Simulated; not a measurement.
## Pressure against volume: InCl

```
In Cl
1.0
     0.00000    3.57207    3.57207
     3.57207    0.00000    3.57207
     3.57207    3.57207    0.00000
In Cl
1 1
Direct
  0.00000 0.00000 0.00000
  0.25000 0.25000 0.25000
```

The conventional cell has a = 7.144 Å, b = 7.144 Å, c = 7.144 Å, α = 90.00°, β = 90.00°, γ = 90.00°. In (atom 1) is surrounded by 4 Cl at 3.09 Å. Cl (atom 2) is surrounded by 4 In at 3.09 Å.

The structure comes from a relaxation in the same program, started in the zincblende type, and has space group F-43m. Whether it is a known phase or the ground state wasn't checked.

Spin–orbit coupling is left out, though it moves levels of the heavy atoms by tenths of an eV or more.

Methods: DFT, PBE, all-electron LAPW, scalar-relativistic; DFT, PBE, PAW with the program's default frozen-core files, scalar-relativistic.

For LAPW: a Γ-centred 10×10×10 k mesh, Fermi–Dirac smearing of 0.05 eV, basis error target 0.25 meV/atom, no spin polarisation. PAW takes a cutoff of 420 eV at this cell. The runs share mesh, smearing and spin set-up. Plane-wave (PAW) pressures include the program's estimate of the Pulay term.

The cell above is scaled evenly, with fractional coordinates and shape held.

```json
{"V/V(cell)": "0.9405", "V (Å³/atom)": "42.866", "P, LAPW (GPa)": "0.91", "P, PAW (GPa)": "0.91", "gap on the k mesh, LAPW (eV)": "2.31"}
{"V/V(cell)": "0.9800", "V (Å³/atom)": "44.667", "P, LAPW (GPa)": "0.28", "P, PAW (GPa)": "0.28", "gap on the k mesh, LAPW (eV)": "2.44"}
{"V/V(cell)": "1.0000", "V (Å³/atom)": "45.578", "P, LAPW (GPa)": "0.01", "P, PAW (GPa)": "0.01", "gap on the k mesh, LAPW (eV)": "2.50"}
{"V/V(cell)": "1.0200", "V (Å³/atom)": "46.490", "P, LAPW (GPa)": "-0.23", "P, PAW (GPa)": "-0.23", "gap on the k mesh, LAPW (eV)": "2.56"}
{"V/V(cell)": "1.0600", "V (Å³/atom)": "48.313", "P, LAPW (GPa)": "-0.64", "P, PAW (GPa)": "-0.64", "gap on the k mesh, LAPW (eV)": "2.66"}
```

Task: What do Birch–Murnaghan fits to the pressures give?

Result: LAPW: V0 = 45.62 Å³/atom, B0 = 13 GPa, B0′ = 4.6; PAW: V0 = 45.62 Å³/atom, B0 = 13 GPa, B0′ = 4.6.

PAW's V0 lies 0.00 % from the all-electron value and its B0 0.0 %. Symmetry fixes shape and coordinates here, so this is the relaxed modulus.

Cost: 10 timed runs behind this (inputs of 2 atoms) took 3.7 to 23 s of wall time each (median 14 s), on one thread (processor not recorded). Launch command: `dft run input.yaml --threads 1 --pin off --max-ram 2048MiB --backend cpu --events-out ev --progress --plain --runs-dir out`. The program was a development build.
